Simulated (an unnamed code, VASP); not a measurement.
One calculation of HgS3, two programs

```xyz
4
Lattice="0.0000 3.3336 3.3336 3.3336 0.0000 3.3336 3.3336 3.3336 0.0000" Properties=species:S:1:pos:R:3 pbc="T T T"
Hg    0.0000    0.0000    0.0000
S     5.0004    5.0004    5.0004
S     3.3336    3.3336    3.3336
S     1.6668    1.6668    1.6668
```

Alike in both runs: task relaxation of cell and atoms; functional PBE; k mesh 12 × 12 × 12; occupations gaussian, width 0.1 eV; no spin polarisation.

```csv
,VASP,unnamed code
version,VASP 6.6.1,unnamed code
potentials or method,"VASP PAW PBE potentials, release 64 (Hg, S)","scalar-relativistic, plane waves, PAW"
plane-wave cutoff (eV),600,420
valence electrons in the cell,30,38
```

|  | VASP | unnamed code | unnamed code less VASP |
| --- | --- | --- | --- |
| gap on the k mesh at the Fermi level, each at its own relaxed structure (eV) | none | none | - |
| relaxed volume (Å³/atom) | 18.44 | 18.39 | -0.049 |
| relaxed cell length with the largest relative difference (Å) | 4.707 | 4.703 | -0.0042 |

A gap of «none» marks a metal or a gap that the smearing closes. The two sets of potentials don't hold the same shells in valence.

The runs have no spin-orbit coupling, so splittings on Hg are missing.

Run times:

|  | VASP | unnamed code |
| --- | --- | --- |
| wall time | not given | 28 s |
| run on | 1 core | 1 thread |
| processor | Intel Xeon 6975P-C (Granite Rapids) | Arm Neoverse V1 |
| launch command | `mpirun -np 1 vasp_std > vasp.out` | `dft run input.yaml --threads 1 --pin off --max-ram 2048MiB --backend cpu --events-out ev --progress --plain --runs-dir out` |

Each run was timed once on a host shared with other jobs, which can slow it. The unnamed code's time covers its whole relaxation, of 4 steps. The unnamed code was a development build. These times show the scale of the cost.
